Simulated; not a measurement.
Method: DFT PBE, scalar-relativistic, plane waves, PAW. Cutoff 420 eV, Γ-centred meshes of about 0.25 Å⁻¹ or finer for metals and 0.3 Å⁻¹ for insulators (2π included), Gaussian smearing. No spin polarisation.

Relaxed structures of Sn2GeO2, with energies over the first row. Coordination counts O atoms around Ge and Sn (those within 1.25 times the shortest such distance or 1.15 times the sum of covalent radii; a plus sign parts nearer from farther groups; the shortest distance is added where it is long for a bond; a slash parts the counts of unlike sites).

| # | form | sites | V (Å³/atom) | coordination | ΔE (meV/atom) |
| --- | --- | --- | --- | --- | --- |
| 1 | I4/mmm | Sn 4e; Ge 2a; O 4d | 17.6 | Sn 4, Ge 8 from 3.7 Å | 0 |
| 2 | P4mm | Sn 1b, 1a; Ge 1b; O 2c | 18.8 | Sn 4/4 from 2.4 Å, Ge 4+4 from 3.3 Å | 2 |
| 3 | P-3m1 | Sn 2d; Ge 1a; O 2d | 19.2 | Sn 3 from 3.9 Å, Ge 6 | 5 |
| 4 | C2 | Sn 2a, 2a; Ge 2b; O 4c | 23.2 | Sn 2, Ge 2 | 55 |

A further structure, relaxed alike:

```
Sn Ge O
1.0
     3.87262    0.00000    0.00000
    -1.93631    3.35379    0.00000
     0.00000    0.00000    6.73436
Sn Ge O
2 1 2
Direct
  0.33333 0.66667 0.21009
  0.66667 0.33333 0.78991
  0.00000 0.00000 0.50000
  0.33333 0.66667 0.89135
  0.66667 0.33333 0.10865
```

Task: Where does it fall in the ranking, and at what energy?

Result: It is the highest, 85 meV/atom above row 1, with space group P-3m1 (No. 164) and 17.5 Å³/atom. The shortest distance is 2.15 Å (Sn–O) in this cell and 2.22 Å (Sn–O) in row 1. Sn is surrounded by 1 O at 2.15 Å, 3 O at 2.34 Å and 3 Ge at 2.97 Å; around Ge lie 6 Sn at 2.97 Å; O is surrounded by 1 Sn at 2.15 Å, 3 Sn at 2.34 Å and 3 O at 2.67 Å.

For metals, differences of a few meV/atom aren't resolved. Weakly bound directions are ill-defined at this level, which has no dispersion term (P-3m1 at 19.2 Å³/atom), and this can change margins and order among such cells. With atoms moved at random, row 1 went lower on a coarse mesh, which no converged run confirmed. Other cells relaxed within their symmetry can be saddle points.

Wall-clock times, where recorded: PBE cell relaxation (5 runs, 5 atoms), 1.8 to 5.2 min each on one thread; PBE phonon run, 4.5 min on 3 threads. They ran on Intel Xeon at 2.7 GHz. Launch command of the longest: `dft run input.yaml --threads 1 --pin off --max-ram 2560MiB --backend cpu --events-out ev --progress --plain --runs-dir out`. Each time covers all that its run computed. The hosts were shared, so the times are rough. The program was a development build.
